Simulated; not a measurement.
An input:

```yaml
crystal:
  lattice:
    - [-2.9554390301, 2.9545030348, 1.2618035223]
    - [2.9545030348, -2.9554390301, 1.2618035223]
    - [1.5718838952, 1.5718838952, -1.2635177993]
  atoms:
    - { symbol: Fe, position: [0.9999830526, 1.69474e-05, 0.0] }
    - { symbol: Fe, position: [0.7500169474, 0.2499830526, 0.5] }
hamiltonian:
  xc: pbe
  pseudopotentials:
    kind: paw
    paw:
      Fe: "pseudopotentials/Fe.paw"
basis:
  ecutwfc: 420
  fft_grid_basis: typed
kpoints:
  mp_grid: { grid: [17, 17, 16], shift: [0, 0, 0] }
magnetization:
  spin_polarized: false
scf:
  occupations: { method: fermi_dirac, width: 0.1 }
  lower_state_search: "off"
output:
  stress: true
  write_density: true
  write_potential: true
  elf: true
  volumetric_format: npy
```

Output

```
Engine: dft, x86_64-unknown-linux-gnu
Pseudopotentials: kind: paw
Pseudopotential: Fe, paw, valence charge 16, recommended cutoff 420 eV (normal) 
Functional definition: PBE
  parameter kappa = 0.804
  parameter beta = 0.06672455060314922
  exchange = pbe_x(kappa = kappa, mu = beta*pi^2/3)
  correlation = pbe_c(beta = beta)
Crystal: 2 atoms, lattice volume = 23.437 Å³
Basis set: ecut = 420 eV, 467 PW (Γ)
Bands: 20, of which v1, the nominal top of the filled ones, is band 16 counted from 1 (15 counted from 0)
Symmetry: 4 space group operations
Space group: C2/c (ITA 15), of the structure as read, at distance tolerance 2.9e-5 Å
k-points: 1233 of 4624
Non-local potential: Fe, projectors of the file, l = 0: 3, l = 1: 2, l = 2: 3, l = 3: 1
PAW form: soft (Blöchl's): semilocal exchange-correlation on the pseudo side does not see the compensation charge
PAW one-centre angular grid: Fe, 590 points (default); XC on 64 Gauss nodes
Initial density: superposition of atomic densities (neutral atoms: chi_scale 0, normalization atom), corrected by the library's trained network
Initial wavefunctions: pseudopotential atomic-orbital guess
Functional: x = pbe(κ = 0.804, μ = 0.2195149727645171), c = pbe(β = 0.06672455060314922)
SCF iter   1: F=—  HF=-8960.220576 eV  |F-HF|=—  |Δ(HF+E_count)|=         —  Δρ=6.88e-3  dr2=2.95e-3  ethr=1.77e-3  ⟨swp⟩=4.9  Hψ=198948  notcnv=0  defer=677
automatic band count: the SCF goes on with 24 bands, as 20 were too few: the levels above may hold too much charge
SCF iter   2: F=—  HF=-8960.220820 eV  |F-HF|=—  |Δ(HF+E_count)|=   2.44e-4  Δρ=3.30e-3  dr2=8.14e-4  ethr=9.21e-6  ⟨swp⟩=2.3  Hψ=53275  notcnv=0  defer=740
SCF iter   3: F=—  HF=-8960.220936 eV  |F-HF|=—  |Δ(HF+E_count)|=   1.15e-4  Δρ=8.45e-4  dr2=4.42e-5  ethr=2.54e-6  ⟨swp⟩=2.5  Hψ=38088  notcnv=0  defer=740
SCF iter   4: F=—  HF=-8960.220935 eV  |F-HF|=—  |Δ(HF+E_count)|=   7.28e-7  Δρ=2.05e-4  dr2=2.95e-6  ethr=1.38e-7  ⟨swp⟩=2.1  Hψ=43371  notcnv=0  defer=740
SCF iter   5: F=—  HF=-8960.220935 eV  |F-HF|=—  |Δ(HF+E_count)|=   5.26e-7  Δρ=4.91e-5  dr2=1.66e-7  ethr=9.22e-9  ⟨swp⟩=1.8  Hψ=38010  notcnv=0  defer=740
SCF iter   6: F=-8960.220935 eV  HF=-8960.220935 eV  |F-HF|=3.24e-9  |Δ(HF+E_count)|=   6.61e-8  Δρ=1.28e-5  dr2=9.75e-9  ethr=3.13e-10  ⟨swp⟩=9.5  Hψ=174873  notcnv=0
SCF 1 converged in 6 iterations: F = -8960.220935 eV  dr2 = 9.75e-9
SCF converged after 6 iterations
Free energy (F): -8960.220935 eV
Harris-Foulkes:  -8960.220935 eV  (|F-HF|=3.24e-9)
Internal energy: -8960.070651 eV  (E = F + TS)
E sigma→0 (E₀):  -8960.145793 eV
Entropy (-TS):   -0.150284 eV (-75.142 meV/atom)
Fermi energy:    17.810386 eV
--- Per-component energies (eV) ---
  E_band       = -447.505039
  E_kinetic    = 701.599418
  E_local      = -4210.422039  (includes V_loc(G=0)·N_el)
  E_nonlocal   = 430.951346
  E_hartree    = 1762.993644
  E_xc         = -235.622880
  E_vxc        = -303.420023  (∫ρ·V_xc dr)
  E_paw        = -2728.471405  (= ΣΔE_a)
  E_vpaw       = -592.206196  (= ΣTr[D̂ρ^β])
  E_aug_tail   = 0.001635  (compensation charges beyond the density's cutoff)
  E_ewald      = -4681.100368
  E_smearing   = -0.150284  (= −TS)
  E_closure    = 0.000000  (closes the sum)
  Σ components = -8960.220935   (vs F -8960.220935, Δ=0.00e0)
--- Stress (GPa, compression-positive) ---
      -24.396501       0.061293       0.088487
        0.061293     -24.396501       0.088487
        0.088487       0.088487     -22.426461
  P = ⅓ Tr σ = -23.7398 GPa (-237.398 kbar)
--- Band table (eV; the first three rows and the last of 1233) ---
  k-point 0: bands = ["-69.1846", "-69.1084", "-35.4339", "-35.0729", "-35.0311", "-35.0274", "-34.9949", "-34.9932", "9.5605", "13.6486", "16.0376", "16.3923", "16.7508", "16.7673", "17.0042", "17.0444", "17.8425", "17.8625", "17.9126", "18.6774", "24.7885", "38.2679", "40.6473", "41.0971"]
  k-point 1: bands = ["-69.1823", "-69.1075", "-35.4285", "-35.0830", "-35.0367", "-35.0296", "-35.0067", "-34.9928", "9.6931", "13.7452", "16.0266", "16.3167", "16.8058", "16.8294", "16.9515", "17.0318", "17.3316", "17.8645", "17.9224", "19.3268", "24.7988", "37.2975", "40.5312", "41.0654"]
  k-point 2: bands = ["-69.1755", "-69.1051", "-35.4129", "-35.1118", "-35.0511", "-35.0405", "-35.0358", "-34.9939", "10.0836", "14.0195", "15.9650", "16.1121", "16.6183", "16.7902", "17.0201", "17.0346", "17.0477", "17.8647", "17.9424", "20.3826", "24.8380", "35.1629", "40.1713", "40.3313"]
  k-point 1232: bands = ["-69.1041", "-69.1041", "-35.3988", "-35.3988", "-35.0995", "-35.0995", "-35.0902", "-35.0902", "13.6238", "13.6238", "15.1083", "15.1083", "17.5190", "17.5190", "18.6381", "18.6381", "18.7021", "18.7021", "19.0671", "19.0671", "26.0791", "26.0791", "35.4337", "35.4337"]
```

Command:

```sh
dft run input.yaml --threads 1 --pin off --max-ram 3584MiB --backend cpu --events-out ev --progress --plain --runs-dir out
```

On 1 thread of Intel(R) Xeon(R) Platinum 8259CL CPU @ 2.50GHz (Skylake/Cascade Lake) (shared host) this took about 87 s of wall time and 85 s of CPU time.
